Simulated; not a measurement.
Ribbons are cut from the relaxed ZrS2 monolayer (P-3m1, bond 2.57 Å, gap on the mesh 1.20 eV); N counts dimer lines (armchair) or zigzag chains, and the edge energy is per length, the mean of both edges over the sheet.

Method: DFT PBE, scalar-relativistic, plane waves, PAW.

Plane waves to 420 eV, a k mesh through Γ of 1×1×15 on the computed 9-atom cell and Gaussian smearing (0.05 eV); collinear spin from starting moments 0 0 0 1 0 0 0 0 1 μB.

Start (zigzag, N = 3, edge spins started parallel):

```xyz
9
Lattice="17.5000 0.0000 0.0000 0.0000 12.2000 0.0000 0.0000 0.0000 3.6855" Properties=species:S:1:pos:R:3 pbc="T T T"
Zr    5.5582    6.1000    3.6855
Zr    8.7500    6.1000    1.8428
Zr   11.9418    6.1000    3.6855
S     4.4943    7.5482    1.8428
S     7.6861    7.5482    0.0000
S    10.8778    7.5482    1.8428
S     6.6222    4.6518    1.8428
S     9.8139    4.6518    0.0000
S    13.0057    4.6518    1.8428
```

Task: Relax it.

Result: The free energy falls by 97 meV/atom.

```
edge energy (eV/Å)                                    : 0.198
period (Å)                                            : 3.623
gap on the mesh (eV)                                  : 1.26
highest filled level or Fermi level under vacuum (eV) : 6.62
size of the moment (μB per cell)                      : 0.00
```

Relaxed structure:
```
Zr S
1.0
    17.50000    0.00000    0.00000
     0.00000   12.20000    0.00000
     0.00000    0.00000    3.62317
Zr S
3 6
Cartesian
  5.6356 6.4779 3.6232
  8.7500 6.1000 1.8116
  11.8644 5.7221 3.6232
  4.2688 7.3860 1.8116
  7.7957 7.6940 0.0000
  10.9466 7.3826 1.8116
  6.5534 4.8174 1.8116
  9.7043 4.5060 0.0000
  13.2312 4.8140 1.8116
```

An odd mesh misses points on the zone edge, so a gap read on it can be too wide.

Time: 2.5 min on 4 threads of Arm Neoverse V1, with other jobs on the host, peak memory 1.7 GiB.